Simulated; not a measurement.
Two free-standing sheets computed with a PAW code: BTe (GaSe-type monolayer, relaxed with r2SCAN, a = 3.556 Å); WGe2P4 (MoSi2N4-type monolayer, relaxed with r2SCAN, a = 3.530 Å). These are one-electron levels of isolated sheets against the vacuum level; interface dipoles and quasiparticle corrections are left out. The cells were built from prototypes, so some may not be known phases; spin polarisation is off.

```csv
level,BTe valence top (eV),BTe conduction bottom (eV),WGe2P4 valence top (eV),WGe2P4 conduction bottom (eV)
PBE,-4.65,-3.11,-5.32,-4.85
r2SCAN,-4.83,-3.05,-5.46,-4.94
HSE06,-5.05,-2.87,-5.59,-4.86
PBE0,-5.37,-2.53,-5.88,-4.59
```

Work out the band offsets of the pair with HSE06.
Valence offset: -5.05 − (-5.59) = 0.54 eV, with BTe on top. Conduction offset: |-2.87 − (-4.86)| = 1.99 eV, with WGe2P4 lower.

Which type of alignment is that, and where do carriers collect?
Type II: holes collect in BTe and electrons in WGe2P4, across an interlayer gap of -4.86 − (-5.05) = 0.19 eV. The levels disagree: PBE type III, r2SCAN type III, HSE06 type II, PBE0 type II.

What is the lattice mismatch?
(3.530 − 3.556)/3.556 = -0.7 %, small enough for a commensurate stack with little strain.

Do the edges of WGe2P4 straddle the water redox levels at pH 0, −4.44 and −5.67 eV?
The conduction bottom, -4.86 eV, lies 0.42 eV below H⁺/H₂, and the valence top, -5.59 eV, 0.08 eV above O₂/H₂O: no.

No spin-orbit coupling is included; it can move band edges with weight on the heavy atoms by tenths of an eV.

Where an edge lies off the special points, it is a point of the mesh or the k point where a search put PBE's edge or least direct gap, reused for the other functionals, whose own edges may lie a little apart; PBE's own value is read along its path and can be a few hundredths of an eV high.

The meshes of the hybrids are coarse, so their gaps aren't converged to the digits shown.

For some runs the program warns that the potential is rough where the density is thin, which bears on the empty states there.

Wall-clock times with 4 to 7 atoms in the input: PBE band structure (2 runs), 7 to 14 s each; r2SCAN single point (2 runs), 13 to 22 s each; PBE relaxation (2 runs), 24 to 56 s each; r2SCAN relaxation (2 runs), 44 to 67 s each; HSE06 single point (2 runs), 2.3 to 10 min each; PBE0 single point (2 runs), 2.2 to 11 min each. They ran on 4 threads of AMD EPYC 7R43 (Zen 3) or Intel Xeon Platinum 8259CL (Skylake/Cascade Lake). The times give a sense of scale, and aren't a controlled comparison. The hosts were shared, so the times are rough. The program was a development build.
